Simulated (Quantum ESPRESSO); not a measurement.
# CaO (Lime): zone-centre phonons, part 4 of 5

Aim: the zone-centre modes of CaO (Lime).

Quantum ESPRESSO 7.5; DFT PBE, scalar-relativistic, plane waves, PseudoDojo norm-conserving pseudopotentials.

So far. Step 6 (Modes with the sum rule): The rule moves no optical mode by more than 0.3 cm⁻¹. Step 8 (Modes along a direction of q (1 0 0)): The field moves one mode, from 255 to 539 cm⁻¹; the others stay.

### Step 10. Zone-centre response, volume × 0.94

It starts from a fresh copy of the ground state of step 9.

Contents of ph.in:

```
phonons
 &inputph
    prefix='x',
    outdir='./tmp',
    fildyn='s.dyn',
    tr2_ph=1.0d-18,
    epsil=.true.,
 /
0.000000000000 0.000000000000 0.000000000000
```

The run is started by

```
$ OMP_NUM_THREADS=1 mpirun -n 4 ph.x -nk 4 -in ph.in > ph.out
```

What it wrote:

```text
[banners, grids, parts of the stress and lines that vanish by symmetry left out]
[banner, memory and clock lines left out]
Program PHONON v.7.5

     ./tmp/x.save/

     IMPORTANT: XC functional enforced from input :
     Exchange-correlation= PBE
                           (   1   4   3   4   0   0   0)
     Any further DFT definition will be discarded
     Please, verify this is what you really want

     G-vector sticks info

     Reading collected, re-writing distributed wavefunctions in ./tmp/

     Number and degeneracy of irreps per q-point
       N         xq(1)         xq(2)         xq(3)   N irreps
       1   0.000000000   0.000000000   0.000000000       2
        3   3

     Calculation of q =    0.0000000   0.0000000   0.0000000

     phonons

     bravais-lattice index     =            0
     lattice parameter (alat)  =       6.3178  a.u.
     unit-cell volume          =     178.3170 (a.u.)^3
     number of atoms/cell      =            2
     number of atomic types    =            2
     kinetic-energy cut-off    =      92.0000  Ry
     charge density cut-off    =     368.0000  Ry
     convergence threshold     =      1.0E-18
     beta                      =       0.7000
     number of iterations used =            4
     Exchange-correlation= PBE
                           (   1   4   3   4   0   0   0)

     celldm(1)=    6.31785  celldm(2)=    0.00000  celldm(3)=    0.00000
     celldm(4)=    0.00000  celldm(5)=    0.00000  celldm(6)=    0.00000

     crystal axes: (cart. coord. in units of alat)
               a(1) = ( -0.7071  0.0000  0.7071 )
               a(2) = (  0.0000  0.7071  0.7071 )
               a(3) = ( -0.7071  0.7071  0.0000 )

     reciprocal axes: (cart. coord. in units 2 pi/alat)
               b(1) = ( -0.7071 -0.7071  0.7071 )
               b(2) = (  0.7071  0.7071  0.7071 )
               b(3) = ( -0.7071  0.7071 -0.7071 )

     Atoms inside the unit cell:

     Cartesian axes

     site n.  atom      mass           positions (alat units)
        1  Ca     40.0780   tau(    1) = (    0.00000    0.00000    0.00000  )
        2  O      15.9990   tau(    2) = (   -0.70711    0.70711    0.70711  )

     Computing dynamical matrix for
                    q = (   0.0000000   0.0000000   0.0000000 )

     49 Sym.Ops. (with q -> -q+G )

     G cutoff =  372.0717  (  21331 G-vectors)     FFT grid: ( 40, 40, 40)
     number of k points=    29
                       cart. coord. in units 2pi/alat
        k(    1) = (   0.0000000   0.0000000   0.0000000), wk =   0.0039062
        k(    2) = (  -0.0883883   0.0883883  -0.0883883), wk =   0.0312500
        k(    3) = (  -0.1767767   0.1767767  -0.1767767), wk =   0.0312500
        [... further k-points left out ...]

     PseudoPot. # 1 for Ca read from file:
     ./pseudo/Ca.upf
     Pseudo is Norm-conserving + core correction, Zval = 10.0
     Using radial grid of 1766 points,  6 beta functions with:
                l(1) =   0
                l(2) =   0
                l(3) =   1
                l(4) =   1
                l(5) =   2
                l(6) =   2

     PseudoPot. # 2 for O  read from file:
     ./pseudo/O.upf
     Pseudo is Norm-conserving + core correction, Zval =  6.0
     Using radial grid of  936 points,  5 beta functions with:
                l(1) =   0
                l(2) =   0
                l(3) =   1
                l(4) =   1
                l(5) =   2

     Mode symmetry, O_h (m-3m)  point group:

     Electric field:
     Dielectric constant
     Born effective charges as d Force / d E

     Atomic displacements:
     There are    2 irreducible representations

     Representation     1      3 modes -  To be done

     Representation     2      3 modes -  To be done

     Alpha used in Ewald sum =   2.8000

     Electric Fields Calculation

      iter #   1   av.it.:   7.0
      thresh= 1.000E-02 alpha_mix =  0.700 |ddv_scf|^2 =  4.191E-08

      iter #   2   av.it.:  12.7
      thresh= 2.047E-05 alpha_mix =  0.700 |ddv_scf|^2 =  5.141E-09

      iter #   3   av.it.:  12.4
      thresh= 7.170E-06 alpha_mix =  0.700 |ddv_scf|^2 =  5.024E-10

      iter #   4   av.it.:  12.1
      thresh= 2.241E-06 alpha_mix =  0.700 |ddv_scf|^2 =  1.330E-11

      iter #   5   av.it.:  11.7
      thresh= 3.647E-07 alpha_mix =  0.700 |ddv_scf|^2 =  1.497E-13

      iter #   6   av.it.:  12.5
      thresh= 3.869E-08 alpha_mix =  0.700 |ddv_scf|^2 =  1.064E-15

      iter #   7   av.it.:  11.7
      thresh= 3.262E-09 alpha_mix =  0.700 |ddv_scf|^2 =  1.040E-16

      iter #   8   av.it.:  12.3
      thresh= 1.020E-09 alpha_mix =  0.700 |ddv_scf|^2 =  3.941E-19

     End of electric fields calculation

          Dielectric constant in cartesian axis

          (       3.799145358       0.000000000       0.000000000 )
          (       0.000000000       3.799145358      -0.000000000 )
          (       0.000000000      -0.000000000       3.799145358 )

          Effective charges (d Force / dE) in cartesian axis without acoustic sum rule applied (asr)

           atom    1  Ca    Mean Z*:        2.37499
      Ex  (        2.37499       -0.00000       -0.00000 )
      Ey  (       -0.00000        2.37499        0.00000 )
      Ez  (        0.00000        0.00000        2.37499 )
           atom    2  O     Mean Z*:       -2.37480
      Ex  (       -2.37480        0.00000        0.00000 )
      Ey  (        0.00000       -2.37480       -0.00000 )
      Ez  (        0.00000       -0.00000       -2.37480 )

          Effective charges Sum: Mean:        0.00019
              0.00019       -0.00000        0.00000
             -0.00000        0.00019       -0.00000
              0.00000       -0.00000        0.00019

          Effective charges (d Force / dE) in cartesian axis with asr applied:
           atom    1  Ca    Mean Z*:        2.37490
      E*x (        2.37490       -0.00000       -0.00000 )
      E*y (       -0.00000        2.37490        0.00000 )
      E*z (        0.00000        0.00000        2.37490 )
           atom    2  O     Mean Z*:       -2.37490
      E*x (       -2.37490        0.00000        0.00000 )
      E*y (        0.00000       -2.37490       -0.00000 )
      E*z (       -0.00000       -0.00000       -2.37490 )

     Representation #   1 modes #   1   2   3

     Self-consistent Calculation

      iter #   1   av.it.:   7.4
      thresh= 1.000E-02 alpha_mix =  0.700 |ddv_scf|^2 =  7.309E-07

      iter #   2   av.it.:  12.7
      thresh= 8.549E-05 alpha_mix =  0.700 |ddv_scf|^2 =  1.433E-08

      iter #   3   av.it.:  13.0
      thresh= 1.197E-05 alpha_mix =  0.700 |ddv_scf|^2 =  6.661E-10

      iter #   4   av.it.:  12.9
      thresh= 2.581E-06 alpha_mix =  0.700 |ddv_scf|^2 =  1.833E-11

      iter #   5   av.it.:  13.0
      thresh= 4.282E-07 alpha_mix =  0.700 |ddv_scf|^2 =  2.330E-13

      iter #   6   av.it.:  12.6
      thresh= 4.827E-08 alpha_mix =  0.700 |ddv_scf|^2 =  1.163E-15

[...]
End of self-consistent calculation

     Convergence has been achieved

     Representation #   2 modes #   4   5   6

     Self-consistent Calculation

[...]
iter #   2   av.it.:  12.8
      thresh= 1.159E-04 alpha_mix =  0.700 |ddv_scf|^2 =  1.577E-07

      iter #   3   av.it.:  12.7
      thresh= 3.971E-05 alpha_mix =  0.700 |ddv_scf|^2 =  1.479E-09

      iter #   4   av.it.:  12.4
      thresh= 3.845E-06 alpha_mix =  0.700 |ddv_scf|^2 =  4.406E-12

      iter #   5   av.it.:  12.6
      thresh= 2.099E-07 alpha_mix =  0.700 |ddv_scf|^2 =  2.785E-14

      iter #   6   av.it.:  12.0
      thresh= 1.669E-08 alpha_mix =  0.700 |ddv_scf|^2 =  1.011E-15

      iter #   7   av.it.:  12.7
      thresh= 3.180E-09 alpha_mix =  0.700 |ddv_scf|^2 =  1.171E-17

      iter #   8   av.it.:  12.3
      thresh= 3.422E-10 alpha_mix =  0.700 |ddv_scf|^2 =  4.870E-19

     End of self-consistent calculation

     Convergence has been achieved

     Number of q in the star =    1
     List of q in the star:
          1   0.000000000   0.000000000   0.000000000

          Dielectric constant in cartesian axis

          (       3.799145358       0.000000000       0.000000000 )
          (       0.000000000       3.799145358      -0.000000000 )
          (       0.000000000      -0.000000000       3.799145358 )

          Effective charges (d Force / dE) in cartesian axis without acoustic sum rule applied (asr)

           atom    1  Ca    Mean Z*:        2.37499
      Ex  (        2.37499       -0.00000       -0.00000 )
      Ey  (       -0.00000        2.37499        0.00000 )
      Ez  (        0.00000        0.00000        2.37499 )
           atom    2  O     Mean Z*:       -2.37480
      Ex  (       -2.37480        0.00000        0.00000 )
      Ey  (        0.00000       -2.37480       -0.00000 )
      Ez  (        0.00000       -0.00000       -2.37480 )

          Effective charges Sum: Mean:        0.00019
              0.00019       -0.00000        0.00000
             -0.00000        0.00019       -0.00000
              0.00000       -0.00000        0.00019

          Effective charges (d Force / dE) in cartesian axis with asr applied:
           atom    1  Ca    Mean Z*:        2.37490
      E*x (        2.37490       -0.00000       -0.00000 )
      E*y (       -0.00000        2.37490        0.00000 )
      E*z (        0.00000        0.00000        2.37490 )
           atom    2  O     Mean Z*:       -2.37490
      E*x (       -2.37490        0.00000        0.00000 )
      E*y (        0.00000       -2.37490       -0.00000 )
      E*z (       -0.00000       -0.00000       -2.37490 )

     Diagonalizing the dynamical matrix

     q = (    0.000000000   0.000000000   0.000000000 )

 **************************************************************************
     freq (    1) =       0.207274 [THz] =       6.913902 [cm-1]
     freq (    2) =       0.207274 [THz] =       6.913902 [cm-1]
     freq (    3) =       0.207274 [THz] =       6.913902 [cm-1]
     freq (    4) =       8.983686 [THz] =     299.663508 [cm-1]
     freq (    5) =       8.983686 [THz] =     299.663508 [cm-1]
     freq (    6) =       8.983686 [THz] =     299.663508 [cm-1]
 **************************************************************************

     Mode symmetry, O_h (m-3m)  point group:

     freq (   1-   3) =          6.9  [cm-1]   --> T_1u G_15  G_4- I
     freq (   4-   6) =        299.7  [cm-1]   --> T_1u G_15  G_4- I
```

Elapsed: 57 s, on 4 MPI ranks of Intel Xeon Platinum 8488C (Sapphire Rapids), shared host.

This step gave:

```yaml
miss_of_the_charge_sum_rule: 1.90e-4 e
largest_acoustic_frequency_at_the_zone_centre_before_the_sum_rule: 6.91 cm⁻¹
highest_optical_zone_centre_mode_no_lo_to_term: 299.7 cm⁻¹
lowest_optical_zone_centre_mode: 299.7 cm⁻¹
mean_high_frequency_dielectric_constant: 3.799
largest_born_charge_in_size_third_of_the_trace: 2.375 e
```

Born charge (rows field, columns displacement), before the sum rule (e), principal values of the symmetric part by kind of site:

| atom | atoms with these values | low | middle | high | mean |
| --- | --- | --- | --- | --- | --- |
| Ca1 | 1 | 2.38 | 2.38 | 2.38 | 2.38 |
| O2 | 1 | -2.37 | -2.37 | -2.37 | -2.37 |

In full for O2:

```
-2.37  0.00  0.00
 0.00 -2.37  0.00
 0.00  0.00 -2.37
```

High-frequency dielectric tensor:

```
3.80 0.00 0.00
0.00 3.80 0.00
0.00 0.00 3.80
```

The highest optical mode without the LO-TO term lies at 299.7 cm⁻¹.

### Step 11. Self-consistent run for the response, volume × 0.97

Contents of scf.in:

```
 &control
    calculation='scf',
    prefix='x',
    outdir='./tmp',
    pseudo_dir='./pseudo',
    tprnfor=.true.,
    tstress=.true.,
 /
 &system
    ibrav=0,
    nat=2,
    ntyp=2,
    ecutwfc=92.0,
    occupations='fixed',
    nbnd=10,
 /
 &electrons
    conv_thr=1.0d-12,
    mixing_beta=0.7,
    electron_maxstep=100,
 /
ATOMIC_SPECIES
 Ca     40.0780  Ca.upf
 O      15.9990  O.upf
CELL_PARAMETERS angstrom
    -2.388929730    0.000000000    2.388929730
     0.000000000    2.388929730    2.388929730
    -2.388929730    2.388929730    0.000000000
ATOMIC_POSITIONS crystal
 Ca     0.000000000   0.000000000   0.000000000
 O      0.500000000   0.500000000   0.500000000
K_POINTS automatic
 8 8 8 0 0 0
```

The run is started by

```
$ OMP_NUM_THREADS=1 mpirun -n 4 pw.x -nk 4 -in scf.in > scf.out
```

What it wrote:

```text
[banners, grids, parts of the stress and lines that vanish by symmetry left out]
[banner, memory and clock lines left out]
Program PWSCF v.7.5

[...]
kinetic-energy cutoff     =      92.0000  Ry
     charge density cutoff     =     368.0000  Ry
     scf convergence threshold =      1.0E-12
[...]
Exchange-correlation= PBE
                           (   1   4   3   4   0   0   0)
[...]
48 Sym. Ops., with inversion, found
[...]
number of k points=    29
[...]
End of self-consistent calculation
[...]
highest occupied, lowest unoccupied level (ev):     7.9911   11.6475
!    total energy              =    -110.77387912 Ry
[...]
convergence has been achieved in  14 iterations
[...]
atom    1 type  1   force =     0.00000000    0.00000000    0.00000000
     atom    2 type  2   force =     0.00000000    0.00000000    0.00000000
     Total force =     0.000000     Total SCF correction =     0.000000
[...]
total   stress  (Ry/bohr**3)                   (kbar)     P=       34.35
[...]
XML data file, charge density, pseudopotentials, collected wavefunctions
```

It took 5.8 s on 4 MPI ranks.

Read from the output:

- volume per atom: 13.63 Å³
- pressure: 3.435 GPa
- gap on the k-mesh: 3.656 eV

### Step 12. Zone-centre response, volume × 0.97

It starts from a fresh copy of the ground state of step 11.

ph.in is that of step 10.

The run is started by

```
$ OMP_NUM_THREADS=1 mpirun -n 4 ph.x -nk 4 -in ph.in > ph.out
```

What it wrote:

```text
[banners, grids, parts of the stress and lines that vanish by symmetry left out]
[banner, memory and clock lines left out]
Program PHONON v.7.5

[...]
Exchange-correlation= PBE
                           (   1   4   3   4   0   0   0)
[...]
kinetic-energy cut-off    =      92.0000  Ry
     charge density cut-off    =     368.0000  Ry
     convergence threshold     =      1.0E-18
[...]
Exchange-correlation= PBE
                           (   1   4   3   4   0   0   0)
[...]
q = (   0.0000000   0.0000000   0.0000000 )
     49 Sym.Ops. (with q -> -q+G )
     G cutoff =  379.9466  (  22075 G-vectors)     FFT grid: ( 40, 40, 40)
     number of k points=    29
[...]
Mode symmetry, O_h (m-3m)  point group:
[...]
Dielectric constant
[...]
End of electric fields calculation
          Dielectric constant in cartesian axis
          (       3.783727006      -0.000000000      -0.000000000 )
[...]
Ey  (       -0.00000        2.36370        0.00000 )
      Ez  (       -0.00000        0.00000        2.36370 )
           atom    2  O     Mean Z*:       -2.36348
      Ex  (       -2.36348        0.00000        0.00000 )
      Ey  (        0.00000       -2.36348        0.00000 )
      Ez  (        0.00000        0.00000       -2.36348 )
          Effective charges Sum: Mean:        0.00022
[...]
Effective charges (d Force / dE) in cartesian axis with asr applied:
           atom    1  Ca    Mean Z*:        2.36359
[...]
atom    2  O     Mean Z*:       -2.36359
[...]
q = (    0.000000000   0.000000000   0.000000000 )
[...]
freq (    1) =       0.210254 [THz] =       7.013312 [cm-1]
     freq (    2) =       0.210254 [THz] =       7.013312 [cm-1]
     freq (    3) =       0.210254 [THz] =       7.013312 [cm-1]
     freq (    4) =       8.315411 [THz] =     277.372250 [cm-1]
     freq (    5) =       8.315411 [THz] =     277.372250 [cm-1]
     freq (    6) =       8.315411 [THz] =     277.372250 [cm-1]
[...]
Mode symmetry, O_h (m-3m)  point group:
     freq (   1-   3) =          7.0  [cm-1]   --> T_1u G_15  G_4- I
     freq (   4-   6) =        277.4  [cm-1]   --> T_1u G_15  G_4- I
```

The job ended after 60 s (4 MPI ranks; 4 min of CPU time).

This step gave:

| Quantity | Value |
| --- | --- |
| miss of the charge sum rule | 2.20e-4 e |
| largest acoustic frequency at the zone centre before the sum rule | 7.01 cm⁻¹ |
| highest optical zone-centre mode (no LO-TO term) | 277.4 cm⁻¹ |
| lowest optical zone-centre mode | 277.4 cm⁻¹ |
| mean high-frequency dielectric constant | 3.784 |
| largest Born charge in size (third of the trace) | 2.364 e |

Born charge (rows field, columns displacement), before the sum rule (e), principal values of the symmetric part by kind of site:

| atom | atoms with these values | low | middle | high | mean |
| --- | --- | --- | --- | --- | --- |
| Ca1 | 1 | 2.36 | 2.36 | 2.36 | 2.36 |
| O2 | 1 | -2.36 | -2.36 | -2.36 | -2.36 |

In full for Ca1:

```
2.36 0.00 0.00
0.00 2.36 0.00
0.00 0.00 2.36
```

The highest optical mode without the LO-TO term lies at 277.4 cm⁻¹, -22.3 from the run before.

### Step 13. Self-consistent run for the response, volume × 1.03

scf.in: that of step 11 with these lines changed.

```diff
@@ -25,5 +25,5 @@
 CELL_PARAMETERS angstrom
-    -2.388929730    0.000000000    2.388929730
-     0.000000000    2.388929730    2.388929730
-    -2.388929730    2.388929730    0.000000000
+    -2.437203943    0.000000000    2.437203943
+     0.000000000    2.437203943    2.437203943
+    -2.437203943    2.437203943    0.000000000
 ATOMIC_POSITIONS crystal
```

The run is started by

```
$ OMP_NUM_THREADS=1 mpirun -n 4 pw.x -nk 4 -in scf.in > scf.out
```

What it wrote:

```text
[banners, grids, parts of the stress and lines that vanish by symmetry left out]
[banner, memory and clock lines left out]
Program PWSCF v.7.5

[...]
kinetic-energy cutoff     =      92.0000  Ry
     charge density cutoff     =     368.0000  Ry
     scf convergence threshold =      1.0E-12
[...]
Exchange-correlation= PBE
                           (   1   4   3   4   0   0   0)
[...]
48 Sym. Ops., with inversion, found
[...]
number of k points=    29
[...]
End of self-consistent calculation
[...]
highest occupied, lowest unoccupied level (ev):     7.3335   11.0000
!    total energy              =    -110.77394835 Ry
[...]
convergence has been achieved in  13 iterations
[...]
atom    1 type  1   force =     0.00000000    0.00000000    0.00000000
     atom    2 type  2   force =     0.00000000   -0.00000000   -0.00000000
     Total force =     0.000000     Total SCF correction =     0.000000
[...]
total   stress  (Ry/bohr**3)                   (kbar)     P=      -29.23
[...]
XML data file, charge density, pseudopotentials, collected wavefunctions
```

It took 5.4 s on 4 MPI ranks; 21 s of CPU time.

Read from the output:

```yaml
volume_per_atom: 14.48 Å³
pressure: -2.923 GPa
gap_on_the_k_mesh: 3.667 eV
```

### Step 14. Linear response at Γ, volume × 1.03

It starts from a fresh copy of the ground state of step 13.

ph.in is that of step 12.

The run is started by

```
$ OMP_NUM_THREADS=1 mpirun -n 4 ph.x -nk 4 -in ph.in > ph.out
```

What it wrote:

```text
[banners, grids, parts of the stress and lines that vanish by symmetry left out]
[banner, memory and clock lines left out]
Program PHONON v.7.5

[...]
Exchange-correlation= PBE
                           (   1   4   3   4   0   0   0)
[...]
kinetic-energy cut-off    =      92.0000  Ry
     charge density cut-off    =     368.0000  Ry
     convergence threshold     =      1.0E-18
[...]
Exchange-correlation= PBE
                           (   1   4   3   4   0   0   0)
[...]
q = (   0.0000000   0.0000000   0.0000000 )
     49 Sym.Ops. (with q -> -q+G )
     G cutoff =  395.4573  (  23289 G-vectors)     FFT grid: ( 40, 40, 40)
     number of k points=    29
[...]
Mode symmetry, O_h (m-3m)  point group:
[...]
Dielectric constant
[...]
End of electric fields calculation
          Dielectric constant in cartesian axis
          (       3.765271986       0.000000000       0.000000000 )
[...]
Ey  (       -0.00000        2.34609        0.00000 )
      Ez  (       -0.00000       -0.00000        2.34609 )
           atom    2  O     Mean Z*:       -2.34584
      Ex  (       -2.34584       -0.00000       -0.00000 )
      Ey  (       -0.00000       -2.34584        0.00000 )
      Ez  (       -0.00000        0.00000       -2.34584 )
          Effective charges Sum: Mean:        0.00025
[...]
Effective charges (d Force / dE) in cartesian axis with asr applied:
           atom    1  Ca    Mean Z*:        2.34597
[...]
atom    2  O     Mean Z*:       -2.34597
[...]
q = (    0.000000000   0.000000000   0.000000000 )
[...]
freq (    1) =       0.211935 [THz] =       7.069392 [cm-1]
     freq (    2) =       0.211935 [THz] =       7.069392 [cm-1]
     freq (    3) =       0.211935 [THz] =       7.069392 [cm-1]
     freq (    4) =       7.025599 [THz] =     234.348760 [cm-1]
     freq (    5) =       7.025599 [THz] =     234.348760 [cm-1]
     freq (    6) =       7.025599 [THz] =     234.348760 [cm-1]
[...]
Mode symmetry, O_h (m-3m)  point group:
     freq (   1-   3) =          7.1  [cm-1]   --> T_1u G_15  G_4- I
     freq (   4-   6) =        234.3  [cm-1]   --> T_1u G_15  G_4- I
```

It took 63 s on 4 MPI ranks; 4.2 min of CPU time.

Numbers from this step:

- miss of the charge sum rule: 2.50e-4 e
- largest acoustic frequency at the zone centre before the sum rule: 7.07 cm⁻¹
- highest optical zone-centre mode (no LO-TO term): 234.3 cm⁻¹
- lowest optical zone-centre mode: 234.3 cm⁻¹
- mean high-frequency dielectric constant: 3.765
- largest Born charge in size (third of the trace): 2.346 e

Born charge (rows field, columns displacement), before the sum rule (e), principal values of the symmetric part by kind of site:

| atom | atoms with these values | low | middle | high | mean |
| --- | --- | --- | --- | --- | --- |
| Ca1 | 1 | 2.35 | 2.35 | 2.35 | 2.35 |
| O2 | 1 | -2.35 | -2.35 | -2.35 | -2.35 |

In full for O2:

```
-2.35  0.00  0.00
 0.00 -2.35  0.00
 0.00  0.00 -2.35
```

The highest optical mode without the LO-TO term lies at 234.3 cm⁻¹, -43.0 from the run before.

[end of part 4 of 5]

[Host names and launcher messages were left out of these logs when they were recorded.]

[Logs are printed without paths, hosts, clocks, repeated set-up lines and the standing remarks that a program may print on its own settings, such as how far it seeks lower states.]

[Hosts, paths, dates, database ids (printed as entryN), source tags and the programs' standing remarks are cut or masked in the printed files.]
